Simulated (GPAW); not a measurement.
# BaCu (Fm-3m) in GPAW: relaxation of cell and atoms with r2SCAN+D4

Aim: the relaxation of cell and atoms of BaCu with r2SCAN+D4.

All numbers are computed with GPAW 26.7.0; they aren't measurements. Logs are shortened: lines on timing, memory, paths and dates and some standing lists are left out, and cuts for length are marked. The log counts tension as positive stress, the text compression.

**1. The crystal as given**

The structure is cubic, space group Fm-3m (No. 225). Conventional cell: a = 5.975 Å, b = 5.975 Å, c = 5.975 Å, α = 90.00°, β = 90.00°, γ = 90.00°. Around Ba (site symmetry m-3m) lie 6 Cu at 2.99 Å. Around Cu (site symmetry m-3m) lie 6 Ba at 2.99 Å.

The cell was built by a generator and needn't be a form met in nature.

**2. Relaxation of cell and atoms, r2SCAN+D4**

File run.py:

```python
from ase.calculators.mixing import SumCalculator
from ase.filters import FrechetCellFilter
from ase.io import read, write
from ase.optimize import BFGS
from dftd4.ase import DFTD4
from gpaw import GPAW, PW

atoms = read('BaCu.xyz')

calc = GPAW(mode=PW(600),
            xc='MGGA_X_R2SCAN+MGGA_C_R2SCAN',
            kpts={'size': (8, 8, 8), 'gamma': True},
            occupations={'name': 'fermi-dirac', 'width': 0.05},
            nbands=21,
            convergence={'density': 1e-05, 'forces': 0.0001},
            maxiter=150,
            txt='gpaw.txt')
atoms.calc = SumCalculator([calc, DFTD4(method='r2scan')])
opt = BFGS(FrechetCellFilter(atoms), trajectory='relax.traj', logfile='-')
done = opt.run(fmax=0.02, steps=60)
calc.write('gs.gpw')
write('result.traj', atoms)
print('Converged:', done)
print('Cell:', atoms.cell.cellpar().round(4))
print('Volume:', round(atoms.get_volume(), 4))
print(atoms.get_scaled_positions().round(5))
```

File BaCu.xyz:

```xyz
2
Lattice="0.0000000000 2.9875659200 2.9875659200 2.9875659200 0.0000000000 2.9875659200 2.9875659200 2.9875659200 0.0000000000" Properties=species:S:1:pos:R:3 pbc="T T T"
Ba     0.0000000000      0.0000000000      0.0000000000
Cu     2.9875659200      2.9875659200      2.9875659200
```

Potentials or basis: GPAW PAW data sets (gpaw-data 1.2.1), pw.

Launch:

```bash
OMP_NUM_THREADS=1 python run.py
```

gpaw.txt:

```text
__  _  _
 | _ |_)|_||  |
 |__||  | ||/\| - 26.7.0

Input parameters:
  mode=PW(ecut=600.0),
  convergence={'density': 1e-05, 'forces': 0.0001},
  kpts=MonkhorstPack(size=(8, 8, 8), gamma=True),
  maxiter=150,
  nbands=21,
  occupations=Occupations(name='fermi-dirac', width=0.05),
  xc=XC(name='MGGA_X_R2SCAN+MGGA_C_R2SCAN')

Diagonalizing LCAO Hamiltonian
Converting LCAO to pw mode

                Cu

       Ba

Atoms  # Å, Bohr magnetons
|   | symbol |        x |        y |        z |    initial magnetic moments |
|---|--------|----------|----------|----------|-----------------------------|
| 0 |     Ba | 0.000000 | 0.000000 | 0.000000 | ( 0.0000,  0.0000,  0.0000) |
| 1 |     Cu | 2.987566 | 2.987566 | 2.987566 | ( 0.0000,  0.0000,  0.0000) |

Unit cell  # Å
| periodic |        x |        y |        z |  lengths |    angles |
|----------|----------|----------|----------|----------|-----------|
|      yes | 0.000000 | 2.987566 | 2.987566 | 4.225056 | 60.000000 |
|      yes | 2.987566 | 0.000000 | 2.987566 | 4.225056 | 60.000000 |
|      yes | 2.987566 | 2.987566 | 0.000000 | 4.225056 | 60.000000 |

Number of symmetries: 48
Symmetry operations  # r_c * U_cc + t_c -> r_c
|    | kind |            matrix            |
|----|------|------------------------------|
|  0 |  σ   |  1, 0, 0,  1, 0,-1,  1,-1, 0 |
|  1 |  C2  |  1, 0, 0,  1,-1, 0,  1, 0,-1 |
|  2 |  E   |  1, 0, 0,  0, 1, 0,  0, 0, 1 |
|  3 |  σ   |  1, 0, 0,  0, 0, 1,  0, 1, 0 |
|  4 |  C4  |  1, 0,-1,  1, 0, 0,  1,-1, 0 |
|  5 |  S6  |  1, 0,-1,  1,-1, 0,  1, 0, 0 |
|  6 |  σ   |  1, 0,-1,  0, 1,-1,  0, 0,-1 |
|  7 |  C3  |  1, 0,-1,  0, 0,-1,  0, 1,-1 |
|  8 |  S6  |  1,-1, 0,  1, 0, 0,  1, 0,-1 |
|  9 |  C4  |  1,-1, 0,  1, 0,-1,  1, 0, 0 |
| 10 |  C3  |  1,-1, 0,  0,-1, 1,  0,-1, 0 |
| 11 |  σ   |  1,-1, 0,  0,-1, 0,  0,-1, 1 |
| 12 |  σ   |  0, 1, 0,  1, 0, 0,  0, 0, 1 |
| 13 |  C4  |  0, 1, 0,  0, 1,-1, -1, 1, 0 |
| 14 |  C3  |  0, 1, 0,  0, 0, 1,  1, 0, 0 |
| 15 |  S6  |  0, 1, 0, -1, 1, 0,  0, 1,-1 |
| 16 |  C2  |  0, 1,-1,  1, 0,-1,  0, 0,-1 |
| 17 |  σ   |  0, 1,-1,  0, 1, 0, -1, 1, 0 |
| 18 |  S4  |  0, 1,-1,  0, 0,-1,  1, 0,-1 |
| 19 |  C4  |  0, 1,-1, -1, 1, 0,  0, 1, 0 |
| 20 |  C3  |  0, 0, 1,  1, 0, 0,  0, 1, 0 |
| 21 |  σ   |  0, 0, 1,  0, 1, 0,  1, 0, 0 |
| 22 |  S6  |  0, 0, 1,  0,-1, 1, -1, 0, 1 |
| 23 |  C4  |  0, 0, 1, -1, 0, 1,  0,-1, 1 |
| 24 |  S4  |  0, 0,-1,  1, 0,-1,  0, 1,-1 |
| 25 |  C3  |  0, 0,-1,  0, 1,-1,  1, 0,-1 |
| 26 |  C2  |  0, 0,-1,  0,-1, 0, -1, 0, 0 |
| 27 |  S6  |  0, 0,-1, -1, 0, 0,  0,-1, 0 |
| 28 |  S4  |  0,-1, 1,  1,-1, 0,  0,-1, 0 |
| 29 |  C4  |  0,-1, 1,  0, 0, 1, -1, 0, 1 |
| 30 |  C2  |  0,-1, 1,  0,-1, 0,  1,-1, 0 |
| 31 |  σ   |  0,-1, 1, -1, 0, 1,  0, 0, 1 |
| 32 |  C3  |  0,-1, 0,  1,-1, 0,  0,-1, 1 |
| 33 |  S6  |  0,-1, 0,  0, 0,-1, -1, 0, 0 |
| 34 |  S4  |  0,-1, 0,  0,-1, 1,  1,-1, 0 |
| 35 |  C2  |  0,-1, 0, -1, 0, 0,  0, 0,-1 |
| 36 |  C2  | -1, 1, 0,  0, 1, 0,  0, 1,-1 |
| 37 |  S6  | -1, 1, 0,  0, 1,-1,  0, 1, 0 |
| 38 |  S4  | -1, 1, 0, -1, 0, 1, -1, 0, 0 |
| 39 |  C3  | -1, 1, 0, -1, 0, 0, -1, 0, 1 |
| 40 |  S6  | -1, 0, 1,  0, 0, 1,  0,-1, 1 |
| 41 |  C2  | -1, 0, 1,  0,-1, 1,  0, 0, 1 |
| 42 |  C3  | -1, 0, 1, -1, 1, 0, -1, 0, 0 |
| 43 |  S4  | -1, 0, 1, -1, 0, 0, -1, 1, 0 |
| 44 |  C2  | -1, 0, 0,  0, 0,-1,  0,-1, 0 |
| 45 |  i   | -1, 0, 0,  0,-1, 0,  0, 0,-1 |
| 46 |  σ   | -1, 0, 0, -1, 1, 0, -1, 0, 1 |
| 47 |  C2  | -1, 0, 0, -1, 0, 1, -1, 1, 0 |

BZ-sampling:
  Number of BZ points: 512
  Number of IBZ points: 29
[... 194 lines left out ...]
Stress tensor  # eV/Ang^3
|         x |         y |         z |
|-----------|-----------|-----------|
| -0.071655 | -0.000000 | -0.000000 |
| -0.000000 | -0.071655 | -0.000000 |
| -0.000000 | -0.000000 | -0.071655 |

Forces  # eV/Ang
|       x |        y |        z |
|---------|----------|----------|
| 0.00000 | -0.00000 | -0.00000 |  # Ba   0
| 0.00000 |  0.00000 | -0.00000 |  # Cu   1

Diagonalizing LCAO Hamiltonian
Converting LCAO to pw mode

                Cu

       Ba

Atoms  # Å, Bohr magnetons
|   | symbol |         x |        y |         z |    initial magnetic moments |
|---|--------|-----------|----------|-----------|-----------------------------|
| 0 |     Ba | -0.000000 | 0.000000 | -0.000000 | ( 0.0000,  0.0000,  0.0000) |
| 1 |     Cu |  3.026813 | 3.026813 |  3.026813 | ( 0.0000,  0.0000,  0.0000) |

Unit cell  # Å
| periodic |        x |        y |        z |  lengths |    angles |
|----------|----------|----------|----------|----------|-----------|
|      yes | 0.000000 | 3.026813 | 3.026813 | 4.280560 | 59.999999 |
|      yes | 3.026813 | 0.000000 | 3.026813 | 4.280560 | 59.999999 |
|      yes | 3.026813 | 3.026813 | 0.000000 | 4.280560 | 59.999999 |

Number of symmetries: 12
Symmetry operations  # r_c * U_cc + t_c -> r_c
|    | kind |            matrix            |
|----|------|------------------------------|
|  0 |  E   |  1, 0, 0,  0, 1, 0,  0, 0, 1 |
|  1 |  σ   |  1, 0, 0,  0, 0, 1,  0, 1, 0 |
|  2 |  σ   |  0, 1, 0,  1, 0, 0,  0, 0, 1 |
|  3 |  C3  |  0, 1, 0,  0, 0, 1,  1, 0, 0 |
|  4 |  C3  |  0, 0, 1,  1, 0, 0,  0, 1, 0 |
|  5 |  σ   |  0, 0, 1,  0, 1, 0,  1, 0, 0 |
|  6 |  C2  |  0, 0,-1,  0,-1, 0, -1, 0, 0 |
|  7 |  S6  |  0, 0,-1, -1, 0, 0,  0,-1, 0 |
|  8 |  S6  |  0,-1, 0,  0, 0,-1, -1, 0, 0 |
|  9 |  C2  |  0,-1, 0, -1, 0, 0,  0, 0,-1 |
| 10 |  C2  | -1, 0, 0,  0, 0,-1,  0,-1, 0 |
| 11 |  i   | -1, 0, 0,  0,-1, 0,  0, 0,-1 |
[... 197 lines left out ...]
Stress tensor  # eV/Ang^3
|         x |         y |         z |
|-----------|-----------|-----------|
| -0.058100 |  0.000001 |  0.000001 |
|  0.000001 | -0.058100 |  0.000001 |
|  0.000001 |  0.000001 | -0.058100 |

Forces  # eV/Ang
|        x |       y |        z |
|----------|---------|----------|
| -0.00000 | 0.00000 |  0.00000 |  # Ba   0
|  0.00000 | 0.00000 | -0.00000 |  # Cu   1

Interpolating wave functions to new cell

                 Cu

       Ba

Atoms  # Å, Bohr magnetons
|   | symbol |         x |         y |         z |    initial magnetic moments |
|---|--------|-----------|-----------|-----------|-----------------------------|
| 0 |     Ba | -0.000000 | -0.000000 | -0.000000 | ( 0.0000,  0.0000,  0.0000) |
| 1 |     Cu |  3.237362 |  3.237362 |  3.237362 | ( 0.0000,  0.0000,  0.0000) |

Unit cell  # Å
| periodic |         x |         y |         z |  lengths |    angles |
|----------|-----------|-----------|-----------|----------|-----------|
|      yes | -0.000004 |  3.237364 |  3.237364 | 4.578324 | 60.000091 |
|      yes |  3.237364 | -0.000004 |  3.237364 | 4.578324 | 60.000091 |
|      yes |  3.237364 |  3.237364 | -0.000004 | 4.578324 | 60.000091 |

Number of symmetries: 12
Symmetry operations  # r_c * U_cc + t_c -> r_c
|    | kind |            matrix            |
|----|------|------------------------------|
|  0 |  E   |  1, 0, 0,  0, 1, 0,  0, 0, 1 |
|  1 |  σ   |  1, 0, 0,  0, 0, 1,  0, 1, 0 |
|  2 |  σ   |  0, 1, 0,  1, 0, 0,  0, 0, 1 |
|  3 |  C3  |  0, 1, 0,  0, 0, 1,  1, 0, 0 |
|  4 |  C3  |  0, 0, 1,  1, 0, 0,  0, 1, 0 |
|  5 |  σ   |  0, 0, 1,  0, 1, 0,  1, 0, 0 |
|  6 |  C2  |  0, 0,-1,  0,-1, 0, -1, 0, 0 |
|  7 |  S6  |  0, 0,-1, -1, 0, 0,  0,-1, 0 |
[... 203 lines left out ...]
Stress tensor  # eV/Ang^3
|         x |         y |         z |
|-----------|-----------|-----------|
| -0.009383 |  0.000000 |  0.000000 |
|  0.000000 | -0.009383 |  0.000000 |
|  0.000000 |  0.000000 | -0.009383 |

Forces  # eV/Ang
|       x |        y |       z |
|---------|----------|---------|
| 0.00000 | -0.00000 | 0.00000 |  # Ba   0
| 0.00000 |  0.00000 | 0.00000 |  # Cu   1

Interpolating wave functions to new cell

                 Cu

       Ba

Atoms  # Å, Bohr magnetons
|   | symbol |         x |        y |         z |    initial magnetic moments |
|---|--------|-----------|----------|-----------|-----------------------------|
| 0 |     Ba | -0.000000 | 0.000000 | -0.000000 | ( 0.0000,  0.0000,  0.0000) |
| 1 |     Cu |  3.280170 | 3.280170 |  3.280170 | ( 0.0000,  0.0000,  0.0000) |

Unit cell  # Å
| periodic |         x |         y |         z |  lengths |    angles |
|----------|-----------|-----------|-----------|----------|-----------|
|      yes | -0.000005 |  3.280173 |  3.280173 | 4.638865 | 60.000105 |
|      yes |  3.280173 | -0.000005 |  3.280173 | 4.638865 | 60.000105 |
|      yes |  3.280173 |  3.280173 | -0.000005 | 4.638865 | 60.000105 |

Number of symmetries: 12
Symmetry operations  # r_c * U_cc + t_c -> r_c
|    | kind |            matrix            |
|----|------|------------------------------|
|  0 |  E   |  1, 0, 0,  0, 1, 0,  0, 0, 1 |
|  1 |  σ   |  1, 0, 0,  0, 0, 1,  0, 1, 0 |
|  2 |  σ   |  0, 1, 0,  1, 0, 0,  0, 0, 1 |
|  3 |  C3  |  0, 1, 0,  0, 0, 1,  1, 0, 0 |
|  4 |  C3  |  0, 0, 1,  1, 0, 0,  0, 1, 0 |
|  5 |  σ   |  0, 0, 1,  0, 1, 0,  1, 0, 0 |
|  6 |  C2  |  0, 0,-1,  0,-1, 0, -1, 0, 0 |
|  7 |  S6  |  0, 0,-1, -1, 0, 0,  0,-1, 0 |
[... 131 lines left out ...]
convergence criteria:
- Maximum integral of absolute [dens]ity change: 1e-05 electrons / valence electron
- Maximum change in the atomic [forces] across last 2 cycles: 0.0001 eV/Ang OR
Maximum error relative to the maximum force is below inf
- Maximum [total energy] change in last 3 cyles: 0.0005 eV / valence electron
- Maximum integral of absolute [eigenst]ate change: 4e-08 eV^2 / valence electron
maximum number of iterations: 150

SCF iterations
|iter     | |      energy | eigst |  dens |force |
|---------|-|-------------|-------|-------|------|
|iter:   1| |  -34.231061 | -1.00 |       |      |
|iter:   2| |  -26.702151 | -1.27 | -1.61 |      |
|iter:   3| |-42786.734868 | +2.91 | -1.49 |      |
|iter:   4| |  -19.279037 | +2.18 | +0.95 |      |
|iter:   5| |  -25.198088 | +1.47 | -0.24 |      |
|iter:   6| |  -26.582229 | -0.41 | -1.50 |      |
|iter:   7| |  -26.578794 | -2.02 | -1.96 |      |
|iter:   8| |  -26.577093c| -3.58 | -2.28 |      |
|iter:   9| |  -26.576741c| -4.38 | -2.43 |      |
|iter:  10| |  -26.577104c| -5.21 | -2.67 |      |
|iter:  11| |  -26.577127c| -6.77 | -2.63 |      |
|iter:  12| |  -26.576707c| -3.93 | -2.62 |      |
|iter:  13| |  -26.576711c| -4.27 | -2.97 |      |
|iter:  14| |  -26.576646c| -5.18 | -2.97 |      |
|iter:  15| |  -26.576657c| -6.18 | -3.44 |      |
|iter:  16| |  -26.576658c| -7.43c| -4.11 |      |
|iter:  17| |  -26.576658c| -8.65c| -4.60 |      |
|iter:  18| |  -26.576658c| -8.53c| -5.47c|      |
|iter:  19| |  -26.576658c| -9.64c| -6.18c|-23.92c|
[... 46 lines left out ...]
Stress tensor  # eV/Ang^3
|         x |         y |         z |
|-----------|-----------|-----------|
| -0.003161 | -0.000000 | -0.000000 |
| -0.000000 | -0.003161 | -0.000000 |
| -0.000000 | -0.000000 | -0.003161 |

Forces  # eV/Ang
|        x |        y |        z |
|----------|----------|----------|
| -0.00000 |  0.00000 | -0.00000 |  # Ba   0
| -0.00000 | -0.00000 |  0.00000 |  # Cu   1

Interpolating wave functions to new cell

                 Cu

       Ba

Atoms  # Å, Bohr magnetons
|   | symbol |         x |         y |         z |    initial magnetic moments |
|---|--------|-----------|-----------|-----------|-----------------------------|
| 0 |     Ba | -0.000000 | -0.000000 | -0.000000 | ( 0.0000,  0.0000,  0.0000) |
| 1 |     Cu |  3.289774 |  3.289774 |  3.289774 | ( 0.0000,  0.0000,  0.0000) |

Unit cell  # Å
| periodic |         x |         y |         z |  lengths |    angles |
|----------|-----------|-----------|-----------|----------|-----------|
|      yes | -0.000005 |  3.289776 |  3.289776 | 4.652446 | 60.000097 |
|      yes |  3.289776 | -0.000005 |  3.289776 | 4.652446 | 60.000097 |
|      yes |  3.289776 |  3.289776 | -0.000005 | 4.652446 | 60.000097 |

Number of symmetries: 12
Symmetry operations  # r_c * U_cc + t_c -> r_c
|    | kind |            matrix            |
|----|------|------------------------------|
|  0 |  E   |  1, 0, 0,  0, 1, 0,  0, 0, 1 |
|  1 |  σ   |  1, 0, 0,  0, 0, 1,  0, 1, 0 |
|  2 |  σ   |  0, 1, 0,  1, 0, 0,  0, 0, 1 |
|  3 |  C3  |  0, 1, 0,  0, 0, 1,  1, 0, 0 |
|  4 |  C3  |  0, 0, 1,  1, 0, 0,  0, 1, 0 |
|  5 |  σ   |  0, 0, 1,  0, 1, 0,  1, 0, 0 |
|  6 |  C2  |  0, 0,-1,  0,-1, 0, -1, 0, 0 |
|  7 |  S6  |  0, 0,-1, -1, 0, 0,  0,-1, 0 |
[... 205 lines left out ...]
Stress tensor  # eV/Ang^3
|         x |         y |         z |
|-----------|-----------|-----------|
| -0.001892 | -0.000000 | -0.000000 |
| -0.000000 | -0.001892 | -0.000000 |
| -0.000000 | -0.000000 | -0.001892 |

Forces  # eV/Ang
|        x |       y |        z |
|----------|---------|----------|
| -0.00000 | 0.00000 | -0.00000 |  # Ba   0
|  0.00000 | 0.00000 | -0.00000 |  # Cu   1

# Writing to gs.gpw (mode='')
```

Wall time 22 min (1 thread of Arm Neoverse V1, shared host); peak memory 1.2 GiB.

Results:

| Property | Result |
| --- | --- |
| Free energy | -26.7170 eV |
| Relaxed volume | 35.60 Å³/atom |
| Relaxed cell | a = 4.652 Å, b = 4.652 Å, c = 4.652 Å, α = 60.00°, β = 60.00°, γ = 60.00° |
| Space group after relaxing (to 0.05 Å) | Fm-3m (No. 225) |
| Energy gained by relaxing | 246.8 meV/atom |
| Ionic steps | 5 |
| Pressure after relaxing | 0.0 GPa |
| Band gap on the k mesh | none (metal or under the smearing width) |
| Dispersion energy per atom | -0.067 eV |

The path:
| step | energy change (eV) | largest force (eV/Å) | pressure (GPa) | volume (Å³) |
| --- | --- | --- | --- | --- |
| 1 | 0.0000 | 0.0000 | 10.98 | 53.33 |
| 2 | -0.1319 | 0.0000 | 8.84 | 55.46 |
| 3 | -0.4809 | 0.0000 | 1.18 | 67.86 |
| 4 | -0.4931 | 0.0000 | 0.21 | 70.59 |
| 5 | -0.4937 | 0.0000 | 0.01 | 71.21 |

Final structure:
```xyz
2
Lattice="0.0000 3.2898 3.2898 3.2898 0.0000 3.2898 3.2898 3.2898 0.0000" Properties=species:S:1:pos:R:3 pbc="T T T"
Ba    0.0000    0.0000    0.0000
Cu    3.2898    3.2898    3.2898
```

Levels at points of the mesh, in eV from the Fermi level:
```tsv
k point	band 7	band 8	band 9	band 10	band 11	band 12	band 13	band 14
(0.00, 0.00, 0.00)	-3.08	-3.02	-3.02	-3.02	2.40	2.40	2.40	3.77
(0.50, 0.00, 0.00)	-2.87	-2.83	-2.83	-1.90	-1.49	0.70	0.70	4.43
(0.50, 0.50, 0.00)	-3.00	-2.93	-2.82	-2.82	0.78	0.82	3.20	3.20
(0.50, 0.50, 0.50)	-2.87	-2.83	-2.83	-1.90	-1.49	0.70	0.70	4.43
```

Caveat: with these Cu and Au data sets, volumes or pressures lay over 1.5 % or 2 GPa off other programs in two to four cells of ten; the real-space grid changes only in steps as the cell moves; the volume moved by over 15 % at a fixed basis, so the end points are rough; the PAW data sets were made with another functional, which shifts forces and pressure a little; pairwise dispersion overbinds metals, which lowers pressure and volume.
